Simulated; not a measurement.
## How far is PAW off for AlP?

```yaml
crystal:
  lattice:
    - [3.88722, 0.00000, 0.00000]
    - [-1.94361, 3.36643, 0.00000]
    - [0.00000, 0.00000, 6.38113]
  atoms:
    - { symbol: Al, position: [0.33333, 0.66667, 0.00056] }
    - { symbol: Al, position: [0.66667, 0.33333, 0.50056] }
    - { symbol: P, position: [0.33333, 0.66667, 0.37544] }
    - { symbol: P, position: [0.66667, 0.33333, 0.87544] }
```

Atoms are numbered in the order listed.

The cell was built from the wurtzite type and relaxed in the same program, and has space group P6_3mc; it needn't be a known or the stable phase.

All numbers are computed: DFT, PBE, PAW with the program's default frozen-core files, scalar-relativistic; DFT, PBE, all-electron PAW with datasets made for the crystal, scalar-relativistic; DFT, PBE, all-electron LAPW, scalar-relativistic.

For PAW: a Γ-centred 10×10×6 k mesh, Fermi–Dirac smearing of 0.03 eV, cutoff 420 eV, no spin polarisation. The crystal-made all-electron datasets (AE datasets) take a cutoff of 180 eV at this cell. LAPW targets a basis error of 1 meV/atom. The runs share mesh, smearing and spin set-up. Plane-wave (PAW) pressures include the program's estimate of the Pulay term.

Stress and pressure are positive in compression.

Levels count from the top of the valence band.

| quantity | PAW | AE datasets | LAPW |
| --- | --- | --- | --- |
| pressure (GPa) | 0.03 | -0.01 | 0.00 |
| band gap (eV) | 1.963 | 1.962 | 1.962 |
| highest filled level at L (eV) | -1.595 | -1.598 | -1.598 |
| lowest empty level at L (eV) | 2.308 | 2.307 | 2.307 |
| highest filled level at H (eV) | -1.210 | -1.212 | -1.212 |
| lowest empty level at H (eV) | 3.080 | 3.079 | 3.079 |
| highest filled level at Γ (eV) | 0.000 | 0.000 | 0.000 |
| lowest empty level at Γ (eV) | 2.354 | 2.351 | 2.351 |
| field gradient Vzz at Al1 (10²¹ V/m²) | 0.10 | 0.10 | – |
| field gradient Vzz at P3 (10²¹ V/m²) | 0.31 | 0.31 | – |

Cost: 3 timed runs behind this (inputs of 4 atoms) took 11 to 32 s of wall time each, on one thread (processor not recorded). Launch command: `dft run input.yaml --threads 1 --pin off --max-ram 3072MiB --backend cpu --events-out ev --progress --plain --runs-dir out`. The program was a development build.
